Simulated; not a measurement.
**ZnSnP2 (ordering on zincblende) by several functionals**

All numbers come from an electronic-structure code. The cell comes from a prototype generator: it can be a known phase or a hypothetical one. No magnetic order is allowed.

ZnSnP2 as one 8-atom ordering (R3m) on the zincblende lattice, relaxed with r2SCAN. It is trigonal, R3m (No. 160); a = 4.031 Å, c = 39.327 Å in the conventional setting, 23.06 Å³ an atom. Zn is surrounded by 4 P at 2.35–2.58 Å; Zn is surrounded by 4 P at 2.38–2.40 Å; Sn is surrounded by 4 P at 2.43–2.60 Å; Sn is surrounded by 4 P at 2.56–2.62 Å; P is surrounded by 4 Zn at 2.35–2.38 Å; P is surrounded by 3 Zn at 2.40 Å and 1 Sn at 2.43 Å; P is surrounded by 4 Sn at 2.60–2.62 Å; P is surrounded by 3 Sn at 2.56 Å and 1 Zn at 2.58 Å.

```
CELL_PARAMETERS angstrom
2.01561 1.16371 13.10913
-2.01561 1.16371 13.10913
0.00000 -2.32742 13.10913
ATOMIC_POSITIONS crystal
Zn 0.98802 0.98802 0.98802
Zn 0.25288 0.25288 0.25288
Sn 0.50970 0.50970 0.50970
Sn 0.74724 0.74724 0.74724
P 0.31333 0.31333 0.31333
P 0.57137 0.57137 0.57137
P 0.81375 0.81375 0.81375
P 0.05372 0.05372 0.05372
```

Relaxed lattice by functional, symmetry kept:
```json
{"functional": "PBE", "k mesh": "8×8×8", "a (Å)": "4.057", "c (Å)": "39.917", "volume (Å³/atom)": "23.71"}
{"functional": "r2SCAN", "k mesh": "6×6×6", "a (Å)": "4.031", "c (Å)": "39.327", "volume (Å³/atom)": "23.06"}
```

On this one geometry the levels give:
```json
{"level": "PBE", "k mesh": "8×8×8", "gap (eV)": "none (overlap 0.66)", "kind": "–", "edges": "–", "least direct gap (eV)": "–"}
{"level": "PBE+SOC", "k mesh": "8×8×8", "gap (eV)": "none (overlap 0.62)", "kind": "–", "edges": "–", "least direct gap (eV)": "–"}
{"level": "r2SCAN", "k mesh": "8×8×8", "gap (eV)": "none (overlap 0.61)", "kind": "–", "edges": "–", "least direct gap (eV)": "–"}
```
All runs use a smearing of 0.02 eV.
Wave cutoffs: 420 eV, 500 eV (r2SCAN).
Points off the special ones are mesh points or PBE's searched band edges, reused at the other levels.

r2SCAN gives no gap: the lowest nominally empty band dips 0.61 eV below the top of the last filled one (its bottom at F, the top at Γ–T (0.75 of the way from Γ)), so the cell is a metal or semimetal at this level. With PBE+SOC the bands overlap by 0.62 eV (counted from 1, band 72 peaks at Γ–T (0.80 of the way from Γ) and band 73 bottoms out at F): no gap.

No level opens a gap, but no hybrid is among them, and semilocal functionals can close a real gap.

Only the levels marked +SOC include spin-orbit coupling.

Time and hardware: 5 timed runs behind this (inputs of 8 atoms) needed 27 s to 7.7 min of wall time each (median 65 s), on 2 threads of AMD EPYC 7R13 (Zen 3), plus one NVIDIA H100 GPU for one of the runs. Among them: PBE band structure, 42 s on 2 threads; r2SCAN single point, 65 s on 2 threads; r2SCAN relaxation, 3.3 min on 2 threads; PBE relaxation, 7.7 min on 2 threads. Launch command of the longest: `dft run input.yaml --threads 2 --pin off --max-ram 18432MiB --backend cpu --events-out ev --progress --plain --runs-dir out`. This isn't a like-for-like benchmark. The hosts were shared with other jobs. The program was a development build.
